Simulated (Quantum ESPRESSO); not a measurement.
# KBr (Fm-3m): zone-centre phonons, part 2 of 4

Which modes does KBr (Fm-3m) have at the zone centre?

Quantum ESPRESSO 7.5; DFT LDA, scalar-relativistic, plane waves, PseudoDojo norm-conserving pseudopotentials.

So far. Step 2 (A first look): A gap of 4.0 eV opens on this mesh, so the crystal is taken as an insulator; the start stands at -1.7 GPa. Step 4 (Ground state): The cell stands at -0.001 GPa, close enough for phonons.

**5. Zone-centre response**

At q = 0 one unit cell holds all displacements; symmetry groups them into irreducible representations that are solved one by one. The response to a field gives ε∞ and the Born charges, which polar modes need.

Input file ph.in:

```
phonons
 &inputph
    prefix='x',
    outdir='./tmp',
    fildyn='g.dyn',
    tr2_ph=1.0d-18,
    epsil=.true.,
 /
0.000000000000 0.000000000000 0.000000000000
```

On the command line:

```console
OMP_NUM_THREADS=1 mpirun -n 4 ph.x -nk 4 -in ph.in > ph.out
```

Output:

```text
[banners, grids, parts of the stress and lines that vanish by symmetry left out]
[banner, memory and clock lines left out]
Program PHONON v.7.5

     ./tmp/x.save/

     IMPORTANT: XC functional enforced from input :
     Exchange-correlation= PW
                           (   1   4   0   0   0   0   0)
     Any further DFT definition will be discarded
     Please, verify this is what you really want

     G-vector sticks info

     Reading collected, re-writing distributed wavefunctions in ./tmp/

     Number and degeneracy of irreps per q-point
       N         xq(1)         xq(2)         xq(3)   N irreps
       1   0.000000000   0.000000000   0.000000000       2
        3   3

     Calculation of q =    0.0000000   0.0000000   0.0000000

     phonons

     bravais-lattice index     =            0
     lattice parameter (alat)  =       8.5117  a.u.
     unit-cell volume          =     436.0542 (a.u.)^3
     number of atoms/cell      =            2
     number of atomic types    =            2
     kinetic-energy cut-off    =      79.0000  Ry
     charge density cut-off    =     316.0000  Ry
     convergence threshold     =      1.0E-18
     beta                      =       0.7000
     number of iterations used =            4
     Exchange-correlation= PW
                           (   1   4   0   0   0   0   0)

     celldm(1)=    8.51174  celldm(2)=    0.00000  celldm(3)=    0.00000
     celldm(4)=    0.00000  celldm(5)=    0.00000  celldm(6)=    0.00000

     crystal axes: (cart. coord. in units of alat)
               a(1) = ( -0.7071  0.0000  0.7071 )
               a(2) = (  0.0000  0.7071  0.7071 )
               a(3) = ( -0.7071  0.7071  0.0000 )

     reciprocal axes: (cart. coord. in units 2 pi/alat)
               b(1) = ( -0.7071 -0.7071  0.7071 )
               b(2) = (  0.7071  0.7071  0.7071 )
               b(3) = ( -0.7071  0.7071 -0.7071 )

     Atoms inside the unit cell:

     Cartesian axes

     site n.  atom      mass           positions (alat units)
        1  K      39.0983   tau(    1) = (    0.00000    0.00000    0.00000  )
        2  Br     79.9040   tau(    2) = (   -0.70711    0.70711    0.70711  )

     Computing dynamical matrix for
                    q = (   0.0000000   0.0000000   0.0000000 )

     49 Sym.Ops. (with q -> -q+G )

     G cutoff =  579.9150  (  41151 G-vectors)     FFT grid: ( 50, 50, 50)
     number of k points=    29
                       cart. coord. in units 2pi/alat
        k(    1) = (   0.0000000   0.0000000   0.0000000), wk =   0.0039062
        k(    2) = (  -0.0883883   0.0883883  -0.0883883), wk =   0.0312500
        k(    3) = (  -0.1767767   0.1767767  -0.1767767), wk =   0.0312500
        [... further k-points left out ...]

     PseudoPot. # 1 for K  read from file:
     ./pseudo/K.upf
     Pseudo is Norm-conserving + core correction, Zval =  9.0
     Using radial grid of 2170 points,  6 beta functions with:
                l(1) =   0
                l(2) =   0
                l(3) =   1
                l(4) =   1
                l(5) =   2
                l(6) =   2

     PseudoPot. # 2 for Br read from file:
     ./pseudo/Br.upf
     Pseudo is Norm-conserving + core correction, Zval =  7.0
     Using radial grid of 1084 points,  6 beta functions with:
                l(1) =   0
                l(2) =   0
                l(3) =   1
                l(4) =   1
                l(5) =   2
                l(6) =   2

     Mode symmetry, O_h (m-3m)  point group:

     Electric field:
     Dielectric constant
     Born effective charges as d Force / d E

     Atomic displacements:
     There are    2 irreducible representations

     Representation     1      3 modes -  To be done

     Representation     2      3 modes -  To be done

     Alpha used in Ewald sum =   2.8000

     Electric Fields Calculation

      iter #   1   av.it.:   7.0
      thresh= 1.000E-02 alpha_mix =  0.700 |ddv_scf|^2 =  8.621E-08

      iter #   2   av.it.:  12.3
      thresh= 2.936E-05 alpha_mix =  0.700 |ddv_scf|^2 =  7.991E-09

      iter #   3   av.it.:  12.2
      thresh= 8.939E-06 alpha_mix =  0.700 |ddv_scf|^2 =  4.867E-11

      iter #   4   av.it.:  11.9
      thresh= 6.977E-07 alpha_mix =  0.700 |ddv_scf|^2 =  1.382E-12

      iter #   5   av.it.:  12.3
      thresh= 1.176E-07 alpha_mix =  0.700 |ddv_scf|^2 =  1.078E-13

      iter #   6   av.it.:  12.4
      thresh= 3.283E-08 alpha_mix =  0.700 |ddv_scf|^2 =  2.030E-16

      iter #   7   av.it.:  12.2
      thresh= 1.425E-09 alpha_mix =  0.700 |ddv_scf|^2 =  1.287E-17

      iter #   8   av.it.:  12.1
      thresh= 3.587E-10 alpha_mix =  0.700 |ddv_scf|^2 =  6.463E-20

     End of electric fields calculation

          Dielectric constant in cartesian axis

          (       2.762462115      -0.000000000       0.000000000 )
          (      -0.000000000       2.762462115       0.000000000 )
          (       0.000000000       0.000000000       2.762462115 )

          Effective charges (d Force / dE) in cartesian axis without acoustic sum rule applied (asr)

           atom    1  K     Mean Z*:        1.10200
      Ex  (        1.10200       -0.00000       -0.00000 )
      Ey  (       -0.00000        1.10200        0.00000 )
      Ez  (       -0.00000        0.00000        1.10200 )
           atom    2  Br    Mean Z*:       -1.10291
      Ex  (       -1.10291       -0.00000       -0.00000 )
      Ey  (       -0.00000       -1.10291        0.00000 )
      Ez  (       -0.00000        0.00000       -1.10291 )

          Effective charges Sum: Mean:       -0.00092
             -0.00092       -0.00000       -0.00000
             -0.00000       -0.00092        0.00000
             -0.00000        0.00000       -0.00092

          Effective charges (d Force / dE) in cartesian axis with asr applied:
           atom    1  K     Mean Z*:        1.10246
      E*x (        1.10246        0.00000       -0.00000 )
      E*y (        0.00000        1.10246       -0.00000 )
      E*z (       -0.00000        0.00000        1.10246 )
           atom    2  Br    Mean Z*:       -1.10246
      E*x (       -1.10246       -0.00000        0.00000 )
      E*y (       -0.00000       -1.10246        0.00000 )
      E*z (        0.00000       -0.00000       -1.10246 )

     Representation #   1 modes #   1   2   3

     Self-consistent Calculation

      iter #   1   av.it.:   6.0
      thresh= 1.000E-02 alpha_mix =  0.700 |ddv_scf|^2 =  9.250E-08

      iter #   2   av.it.:  12.3
      thresh= 3.041E-05 alpha_mix =  0.700 |ddv_scf|^2 =  1.045E-08

      iter #   3   av.it.:  12.4
      thresh= 1.022E-05 alpha_mix =  0.700 |ddv_scf|^2 =  1.454E-10

      iter #   4   av.it.:  12.9
      thresh= 1.206E-06 alpha_mix =  0.700 |ddv_scf|^2 =  8.899E-12

      iter #   5   av.it.:  12.7
      thresh= 2.983E-07 alpha_mix =  0.700 |ddv_scf|^2 =  1.131E-13

      iter #   6   av.it.:  12.5
      thresh= 3.363E-08 alpha_mix =  0.700 |ddv_scf|^2 =  4.325E-16

[...]
End of self-consistent calculation

     Convergence has been achieved

     Representation #   2 modes #   4   5   6

     Self-consistent Calculation

[...]
iter #   2   av.it.:  12.8
      thresh= 6.086E-05 alpha_mix =  0.700 |ddv_scf|^2 =  6.440E-08

      iter #   3   av.it.:  12.6
      thresh= 2.538E-05 alpha_mix =  0.700 |ddv_scf|^2 =  4.973E-10

      iter #   4   av.it.:  12.4
      thresh= 2.230E-06 alpha_mix =  0.700 |ddv_scf|^2 =  1.079E-11

      iter #   5   av.it.:  12.8
      thresh= 3.285E-07 alpha_mix =  0.700 |ddv_scf|^2 =  2.573E-13

      iter #   6   av.it.:  12.7
      thresh= 5.073E-08 alpha_mix =  0.700 |ddv_scf|^2 =  5.500E-16

      iter #   7   av.it.:  12.3
      thresh= 2.345E-09 alpha_mix =  0.700 |ddv_scf|^2 =  1.764E-17

      iter #   8   av.it.:  12.8
      thresh= 4.200E-10 alpha_mix =  0.700 |ddv_scf|^2 =  1.072E-20

     End of self-consistent calculation

     Convergence has been achieved

     Number of q in the star =    1
     List of q in the star:
          1   0.000000000   0.000000000   0.000000000

          Dielectric constant in cartesian axis

          (       2.762462115      -0.000000000       0.000000000 )
          (      -0.000000000       2.762462115       0.000000000 )
          (       0.000000000       0.000000000       2.762462115 )

          Effective charges (d Force / dE) in cartesian axis without acoustic sum rule applied (asr)

           atom    1  K     Mean Z*:        1.10200
      Ex  (        1.10200       -0.00000       -0.00000 )
      Ey  (       -0.00000        1.10200        0.00000 )
      Ez  (       -0.00000        0.00000        1.10200 )
           atom    2  Br    Mean Z*:       -1.10291
      Ex  (       -1.10291       -0.00000       -0.00000 )
      Ey  (       -0.00000       -1.10291        0.00000 )
      Ez  (       -0.00000        0.00000       -1.10291 )

          Effective charges Sum: Mean:       -0.00092
             -0.00092       -0.00000       -0.00000
             -0.00000       -0.00092        0.00000
             -0.00000        0.00000       -0.00092

          Effective charges (d Force / dE) in cartesian axis with asr applied:
           atom    1  K     Mean Z*:        1.10246
      E*x (        1.10246        0.00000       -0.00000 )
      E*y (        0.00000        1.10246       -0.00000 )
      E*z (       -0.00000        0.00000        1.10246 )
           atom    2  Br    Mean Z*:       -1.10246
      E*x (       -1.10246       -0.00000        0.00000 )
      E*y (       -0.00000       -1.10246        0.00000 )
      E*z (        0.00000       -0.00000       -1.10246 )

     Diagonalizing the dynamical matrix

     q = (    0.000000000   0.000000000   0.000000000 )

 **************************************************************************
     freq (    1) =      -0.024794 [THz] =      -0.827027 [cm-1]
     freq (    2) =      -0.024794 [THz] =      -0.827027 [cm-1]
     freq (    3) =      -0.024794 [THz] =      -0.827027 [cm-1]
     freq (    4) =       3.898806 [THz] =     130.050175 [cm-1]
     freq (    5) =       3.898806 [THz] =     130.050175 [cm-1]
     freq (    6) =       3.898806 [THz] =     130.050175 [cm-1]
 **************************************************************************

     Mode symmetry, O_h (m-3m)  point group:

     freq (   1-   3) =         -0.8  [cm-1]   --> T_1u G_15  G_4- I
     freq (   4-   6) =        130.1  [cm-1]   --> T_1u G_15  G_4- I
```

It took 5.6 min on 4 MPI ranks of Arm Neoverse N1, shared host.

This step gave:

- miss of the charge sum rule: 9.10e-4 e
- largest acoustic frequency at the zone centre before the sum rule: -0.83 cm⁻¹
- highest optical zone-centre mode (no LO-TO term): 130.1 cm⁻¹
- lowest optical zone-centre mode: 130.1 cm⁻¹
- mean high-frequency dielectric constant: 2.763
- largest Born charge in size (third of the trace): 1.103 e

Born charge (rows field, columns displacement), before the sum rule (e), principal values of the symmetric part by kind of site:

```
atom  atoms with these values    low  middle   high   mean
  K1                        1   1.10    1.10   1.10   1.10
 Br2                        1  -1.10   -1.10  -1.10  -1.10
```

In full for Br2:

```
-1.10  0.00  0.00
 0.00 -1.10  0.00
 0.00  0.00 -1.10
```

High-frequency dielectric tensor:

```
2.76 0.00 0.00
0.00 2.76 0.00
0.00 0.00 2.76
```

The acoustic modes at Γ come out as far as 0.8 cm⁻¹ from zero, where they should vanish, a small numerical error; the Born charges miss their sum rule by 9.1e-4 e, which is good.

**6. Modes with the sum rule**

A rigid shift of the crystal must cost nothing, but grids and finite bases break this; the acoustic sum rule is imposed before the matrix is diagonalised again. With Born charges the intensities follow, and the static dielectric tensor.

Input file dynmat.in:

```
 &input
    fildyn='g.dyn',
    asr='simple',
    fileig='dynmat.eig',
    lperm=.true.,
 /
```

On the command line:

```console
dynmat.x -in dynmat.in > dynmat.out
```

Output:

```text
[banner, memory and clock lines left out]
Program DYNMAT v.7.5

     Reading Dynamical Matrix from file g.dyn
     ...Force constants read
     ...epsilon and Z* read
     A direction for q was not specified:TO-LO splitting will be absent

     Polarizability (A^3 units)
     multiply by 0.629926 for Clausius-Mossotti correction
         9.062621   -0.000000    0.000000
        -0.000000    9.062621    0.000000
         0.000000    0.000000    9.062621

     IR activities are in (D/A)^2/amu units

# mode   [cm-1]    [THz]      IR
    1     -0.00   -0.0000    0.0000
    2      0.00    0.0000    0.0000
    3      0.00    0.0000    0.0000
    4    130.06    3.8990    1.0681
    5    130.06    3.8990    1.0681
    6    130.06    3.8990    1.0681

Electronic dielectric permittivity tensor (relative, adimensional)
         2.762462   -0.000000    0.000000
        -0.000000    2.762462    0.000000
         0.000000    0.000000    2.762462

 ... with zone-center polar mode contributions
         4.846759   -0.000000    0.000000
        -0.000000    4.846759    0.000000
         0.000000    0.000000    4.846759
```

It took 0.49 s on 1 thread.

This step gave:

| Property | Result |
| --- | --- |
| mean static dielectric constant | 4.847 |

Unit eigenvectors of the mass-weighted matrix after the sum rule; no LO-TO term. Modes at Γ, with each element's share of the kinetic energy:

```
mode  frequency (cm⁻¹)  symmetry  K %  Br %
   1               0.0  acoustic   33    67
   2               0.0  acoustic   33    67
   3               0.0  acoustic   33    67
   4             130.1       T1u   67    33
   5             130.1       T1u   67    33
   6             130.1       T1u   67    33
```

Displacements in mode 4 (130.1 cm⁻¹), the largest set to 1:
```
K1   0.00  0.00  1.00
Br2  0.00  0.00 -0.49
```

Degenerate modes summed, no LO-TO term. Lines of the infrared spectrum (strongest = 100):

```
position (cm⁻¹)  lines merged  label  IR intensity, relative
            130             3    T1u                     100
```

Static dielectric tensor (ions relaxed, fixed cell):

```
4.85 0.00 0.00
0.00 4.85 0.00
0.00 0.00 4.85
```

The rule moves no optical mode by more than 0.1 cm⁻¹.

**7. The LO-TO splitting (1 0 0)**

A longitudinal polar mode sets up a macroscopic field that stiffens it; the term hangs on the direction from which q goes to zero.

Input file dynmat.in:

```
 &input
    fildyn='g.dyn',
    asr='simple',
    fileig='dynmat.eig',
    q(1)=1.0,
    q(2)=0.0,
    q(3)=0.0,
 /
```

On the command line:

```console
dynmat.x -in dynmat.in > dynmat.out
```

Output:

```text
[banner, memory and clock lines left out]
Program DYNMAT v.7.5

     Reading Dynamical Matrix from file g.dyn
     ...Force constants read
     ...epsilon and Z* read

     Polarizability (A^3 units)
     multiply by 0.629926 for Clausius-Mossotti correction
         9.062621   -0.000000    0.000000
        -0.000000    9.062621    0.000000
         0.000000    0.000000    9.062621

     IR activities are in (D/A)^2/amu units

# mode   [cm-1]    [THz]      IR
    1     -0.00   -0.0000    0.0000
    2     -0.00   -0.0000    0.0000
    3      0.00    0.0000    0.0000
    4    130.06    3.8990    1.0681
    5    130.06    3.8990    1.0681
    6    172.27    5.1646    1.0681
```

Wall time 0.48 s (1 thread).

Read from the output:

```yaml
highest_mode_moved_by_the_lo_to_term: 172.3 cm⁻¹
```

Zone-centre frequencies as printed; negative means imaginary. Modes:

```
mode  frequency (cm⁻¹)
   1                 0
   2                 0
   3                 0
   4             130.1
   5             130.1
   6             172.3
```

The field moves one mode, from 130 to 172 cm⁻¹; the others stay.

**8. Ground state, volume × 0.94**

Bonds stiffen under compression, so frequencies follow the volume; the atoms are not relaxed anew.

Input file scf.in:

```
 &control
    calculation='scf',
    prefix='x',
    outdir='./tmp',
    pseudo_dir='./pseudo',
    tprnfor=.true.,
    tstress=.true.,
 /
 &system
    ibrav=0,
    nat=2,
    ntyp=2,
    ecutwfc=79.0,
    occupations='fixed',
    nbnd=10,
 /
 &electrons
    conv_thr=1.0d-12,
    mixing_beta=0.7,
    electron_maxstep=100,
 /
ATOMIC_SPECIES
 K      39.0983  K.upf
 Br     79.9040  Br.upf
CELL_PARAMETERS angstrom
    -3.119947256    0.000000000    3.119947256
     0.000000000    3.119947256    3.119947256
    -3.119947256    3.119947256    0.000000000
ATOMIC_POSITIONS crystal
 K      0.000000000   0.000000000   0.000000000
 Br     0.500000000   0.500000000   0.500000000
K_POINTS automatic
 8 8 8 0 0 0
```

On the command line:

```console
OMP_NUM_THREADS=1 mpirun -n 4 pw.x -nk 4 -in scf.in > scf.out
```

Output:

```text
[banners, grids, parts of the stress and lines that vanish by symmetry left out]
[banner, memory and clock lines left out]
Program PWSCF v.7.5

[...]
kinetic-energy cutoff     =      79.0000  Ry
     charge density cutoff     =     316.0000  Ry
     scf convergence threshold =      1.0E-12
[...]
Exchange-correlation= SLA  PW   NOGX NOGC
                           (   1   4   0   0   0   0   0)
[...]
48 Sym. Ops., with inversion, found
[...]
number of k points=    29
[...]
End of self-consistent calculation
[...]
highest occupied, lowest unoccupied level (ev):     2.1201    6.6372
!    total energy              =     -91.66542597 Ry
[...]
convergence has been achieved in  10 iterations
[...]
atom    1 type  1   force =    -0.00000000   -0.00000000    0.00000000
     atom    2 type  2   force =    -0.00000000   -0.00000000   -0.00000000
     Total force =     0.000000     Total SCF correction =     0.000000
[...]
total   stress  (Ry/bohr**3)                   (kbar)     P=       14.65
[...]
XML data file, charge density, pseudopotentials, collected wavefunctions
```

It took 14 s on 4 MPI ranks.

Numbers from this step:

| Property | Result |
| --- | --- |
| volume per atom | 30.37 Å³ |
| pressure | 1.465 GPa |
| gap on the k-mesh | 4.517 eV |

[end of part 2 of 4]

[Host names and launcher messages were left out of these logs when they were recorded.]

[Logs are printed without paths, hosts, clocks, repeated set-up lines and the standing remarks that a program may print on its own settings, such as how far it seeks lower states.]

[Hosts, paths, dates, database ids (printed as entryN), source tags and the programs' standing remarks are cut or masked in the printed files.]
